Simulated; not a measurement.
# fluorite-structured EuCl₂

Level of theory: DFT, PBE+U (U_eff = 6 eV on Eu 4f), scalar-relativistic, collinear spin; plane waves to 420 eV with PAW datasets, 6×6×6 k-mesh, Gaussian smearing of 0.05 eV. The datasets are the program's generated set soft_2.

```
Eu Cl
1.0
     0.00000    3.51061    3.51061
     3.51061    0.00000    3.51061
     3.51061    3.51061    0.00000
Eu Cl
1 2
Direct
  0.00000 0.00000 0.00000
  0.25000 0.25000 0.25000
  0.75000 0.75000 0.75000
```

The structure was built from a prototype; whether the compound forms in it isn't claimed.

The geometry is fixed. Moments are started on Eu in several ways. q is the propagation vector of an order in a doubled cell, in units of this cell's reciprocal vectors; doubled cells take an equivalent mesh or are counted from a ferromagnetic run in the same cell, unless said otherwise. Energies count from the first row, the state in which the cell was relaxed.

The starts:
- ferromagnetic
- no spin polarisation
- antiparallel, q = (0, 0, 1/2)
- antiparallel, q = (0, 1/2, 1/2)

Q: Which start ends lowest?

A: None is resolved: all magnetic starts end within 0.1 meV/atom of each other.

| start | largest typed moment (μB) | ΔE (meV/atom) | gap on the mesh (eV) | P (GPa) | final spin moments (μB) |
| --- | --- | --- | --- | --- | --- |
| ferromagnetic | 7.60* | 0.0 | 3.84 | 0.0 | Eu 6.90 |
| no spin polarisation | 0.00 | 3286.1 | metal | -3.1 | none |
| antiparallel, q = (0, 0, 1/2) | 7.00* | 0.1 | 4.07 | 0.0 | Eu 6.90, -6.90 |
| antiparallel, q = (0, 1/2, 1/2) | 7.00* | 0.1 | 3.91 | 0.0 | Eu 6.90, -6.90 |

A star marks runs that didn't start from the typed moments alone: they went on from the state of an earlier run.

The row without spin polarisation prices the pairing of the open shell's electrons, in one of several fillings that the shell can take under U, not a magnetic ordering energy.

Only orders that fit these small cells were tried, so the real crystal's order may be another.

Hund's first rule gives Eu²⁺ with 7 f electrons 7 unpaired spins, a spin moment of 7 μB; the run has 6.90 μB on Eu (atomic spheres) and 7.01 f electrons on orthogonalised orbitals. The moment is close to the ion's, so in this run the shell is localised and nearly fully polarised.

Spin–orbit coupling, which matters for such heavy elements, is left out. Site moments are of spin, integrated over atomic spheres.

Timing: 6 of the runs behind this (inputs of 3 to 6 atoms) took 3 to 19 s of wall time each (median 6.9 s), on 2 threads of Intel Xeon Platinum 8259CL (Skylake/Cascade Lake). Launch command: `dft run input.yaml --threads 2 --pin off --max-ram 2662MiB --backend cpu --events-out ev --progress --plain --runs-dir out`. The hosts were shared with other jobs. The program was a development build.
